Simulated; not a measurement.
The calculation used an electronic-structure code, DFT PBE, scalar-relativistic, plane waves, PAW. All cells share a 420 eV cutoff and Γ-centred k meshes spaced at most about 0.3 Å⁻¹ (about 0.25 or finer for metals, 2π included). No spin polarisation.

Temperature and zero-point effects are left out.

Task: Order these relaxed structures of Ti3Al4Ni by energy, lowest first, with the energy over the lowest of them.
A.

```xyz
8
Lattice="6.2764 0.0000 0.0000 0.0000 6.2764 0.0000 0.0000 0.0000 3.0917" Properties=species:S:1:pos:R:3 pbc="T T T"
Ti    3.1382    0.0000    1.5459
Ti    3.1382    3.1382    1.5459
Ti    0.0000    3.1382    1.5459
Al    1.4026    4.8738    0.0000
Al    1.4026    1.4026    0.0000
Al    4.8738    4.8738    0.0000
Al    4.8738    1.4026    0.0000
Ni    0.0000    0.0000    1.5459
```

B.

```xyz
8
Lattice="5.8200 0.0000 0.0000 0.0000 5.8200 0.0000 0.0000 0.0000 3.6196" Properties=species:S:1:pos:R:3 pbc="T T T"
Ti    0.0000    0.0000    1.8098
Ti    0.0000    2.9100    1.8098
Ti    2.9100    0.0000    1.8098
Al    4.2573    4.2573    0.0000
Al    4.2573    1.5627    0.0000
Al    1.5627    4.2573    0.0000
Al    1.5627    1.5627    0.0000
Ni    2.9100    2.9100    1.8098
```

Result: A (0 meV/atom), B (32 meV/atom). Forms: A P4/mmm; B P4/mmm. Counting all near atoms (those within 1.25 times the shortest distance at each site; a plus sign parts nearer from farther groups; a slash parts the counts of unlike sites): A has Ti 14/8+6, Al 12, Ni 8+6; B has Ti 12, Al 12, Ni 8+4. Both come from invented guesses. The lowest form computed isn't among them: it has space group P4/mmm (No. 123), 15.2 Å³/atom and lies 59 meV/atom below the best shown.

A magnetic state wasn't ruled out in cells without spin, among them P4/mmm at 15.2 Å³/atom, P4/mmm at 15.3 Å³/atom. Cells relaxed within their symmetry can be saddle points. Some structure types and database cells were kept out of the candidates from the start, so a known form may be missing.
